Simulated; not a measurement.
Structure relaxation of KCa2

Method: DFT PBE, scalar-relativistic, plane waves, PAW. Cutoff 420 eV, Γ-centred k mesh, Gaussian smearing, no spin polarisation in the final step.

The start puts KCa2 on the cubic Laves (C15) structure type (Fd-3m, No. 227), with K in place of Mg, Ca in place of Cu, at a guessed volume.

```
K Ca
1.0
     0.00000    4.54498    4.54498
     4.54498    0.00000    4.54498
     4.54498    4.54498    0.00000
K Ca
2 4
Direct
  0.00000 0.00000 0.00000
  0.25000 0.25000 0.25000
  0.62500 0.62500 0.62500
  0.12500 0.62500 0.62500
  0.62500 0.62500 0.12500
  0.62500 0.12500 0.62500
```

Steps on the 4×4×4 mesh (6 atoms). 8 of 8 steps are shown, and the free energy counts from the last. Trial steps that were taken back and renewals of the plane-wave basis can be among the rows.

| step | ΔF (meV/atom) | V (Å³/atom) | P (GPa) |
| --- | --- | --- | --- |
| 1 | 613.9 | 31.29 | 12.89 |
| 2 | 313.3 | 36.10 | 7.57 |
| 3 | 128.9 | 41.37 | 3.95 |
| 4 | 34.5 | 47.13 | 1.46 |
| 5 | 14.9 | 51.31 | 0.10 |
| 6 | 3.3 | 51.31 | 0.50 |
| 7 | 0.0 | 53.00 | 0.14 |
| 8 | 0.0 | 53.00 | 0.14 |

A final relaxation ran on a 6×6×6 mesh. The relaxed crystal, Fd-3m (No. 227):

```cif
data_structure
_symmetry_space_group_name_H-M 'Fd-3m:1'
_symmetry_Int_Tables_number 227
_cell_length_a 10.8755
_cell_length_b 10.8755
_cell_length_c 10.8755
_cell_angle_alpha 90.000
_cell_angle_beta 90.000
_cell_angle_gamma 90.000
_cell_volume 1286.30
loop_
_atom_site_label
_atom_site_type_symbol
_atom_site_symmetry_multiplicity
_atom_site_Wyckoff_symbol
_atom_site_fract_x
_atom_site_fract_y
_atom_site_fract_z
_atom_site_occupancy
K1 K 8 b 0.00000 0.00000 0.50000 1
Ca1 Ca 16 c 0.12500 0.12500 0.12500 1
```

```json
{
  "Volume per atom": "53.60 Å³",
  "Density": "1.23 g/cm³",
  "Energy over the elements": "0.17 eV/atom",
  "Gap on the 6×6×6 mesh": "0 eV (a metal)"
}
```

The zero of energy is the elements' standard structures at the same level; no fitted shifts are applied.

The final run used a 6×6×6 mesh on its 6-atom cell and 0.10 eV smearing. For metals, differences of a few meV/atom aren't resolved.

A later test with randomly moved atoms came back to it.

Cost: 5 runs of about 4.1 core-minutes in all, on Arm Neoverse V2 (shared hosts).